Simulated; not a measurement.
Ga2SbAs (ordering on wurtzite): the band gap by level of theory

All numbers come from a PAW code. The calculation is spin-unpolarised, and the structure need not be a phase that has been made.

Ga2SbAs as one 8-atom ordering (Pmc2_1) on the wurtzite lattice, relaxed with r2SCAN. Space group Pmc2_1 (No. 26), orthorhombic; conventional cell a = 4.163 Å, b = 7.199 Å, c = 6.856 Å, 25.68 Å³ an atom. Around As lie 4 Ga at 2.46–2.49 Å; around Sb lie 4 Ga at 2.62–2.65 Å; around Ga lie 2 As at 2.46–2.48 Å and 2 Sb at 2.62 Å; around Ga lie 2 As at 2.49 Å and 2 Sb at 2.65 Å.

```cif
data_structure
_symmetry_space_group_name_H-M 'Pmc2_1'
_symmetry_Int_Tables_number 26
_cell_length_a 4.1629
_cell_length_b 7.1987
_cell_length_c 6.8565
_cell_angle_alpha 90.000
_cell_angle_beta 90.000
_cell_angle_gamma 90.000
_cell_volume 205.47
loop_
_atom_site_label
_atom_site_type_symbol
_atom_site_symmetry_multiplicity
_atom_site_Wyckoff_symbol
_atom_site_fract_x
_atom_site_fract_y
_atom_site_fract_z
_atom_site_occupancy
As1 As 2 a 0.00000 0.66211 0.00058 1
Sb1 Sb 2 b 0.50000 0.17025 0.00074 1
Ga1 Ga 2 a 0.00000 0.65298 0.36185 1
Ga2 Ga 2 b 0.50000 0.18085 0.38683 1
```

Relaxed lattice by functional, symmetry kept:
```csv
functional,k mesh,a (Å),b (Å),c (Å),volume (Å³/atom)
PBE,6×4×4,4.222,7.297,6.947,26.75
r2SCAN,6×4×4,4.163,7.199,6.856,25.68
```

Band edges at fixed r2SCAN geometry:
```tsv
level	k mesh	gap (eV)	kind	edges	least direct gap (eV)	rough cost
PBE	6×4×4	0.01	indirect	Y–Γ (0.90) → Γ	0.09	40 core-seconds
r2SCAN	6×4×4	0.30	direct	Γ	0.30	30 core-seconds
HSE06	4×2×2	0.67	direct	Γ	0.67	4 core-minutes
```
All runs use a smearing of 0.02 eV.
Wave cutoffs: 420 eV, 500 eV (r2SCAN). Gaps under 0.1 eV (PBE) can't be told from a closed one: the bands may be in normal order or already inverted, which a gap's size doesn't show.
Costs come from shared machines and give only the order; PBE's includes the band path. The runs had 4 threads of AMD EPYC 9R45 96-Core Processor (Zen 5) (shared host).

The HSE06 gap is direct at Γ: 0.67 eV. With r2SCAN, at Γ the top three valence levels group as 1+1+1 from the top, spread over 339 meV.

The levels disagree on the kind of gap: direct with r2SCAN, HSE06; indirect with PBE.

No spin-orbit coupling is included; it can move band edges with weight on the heavy atoms by tenths of an eV.

The meshes of the hybrids are coarse, so their gaps aren't converged to the digits shown.

The splittings at Γ are without spin-orbit coupling, which exceeds them in such compounds, regroups them and changes the shifts of the gap.
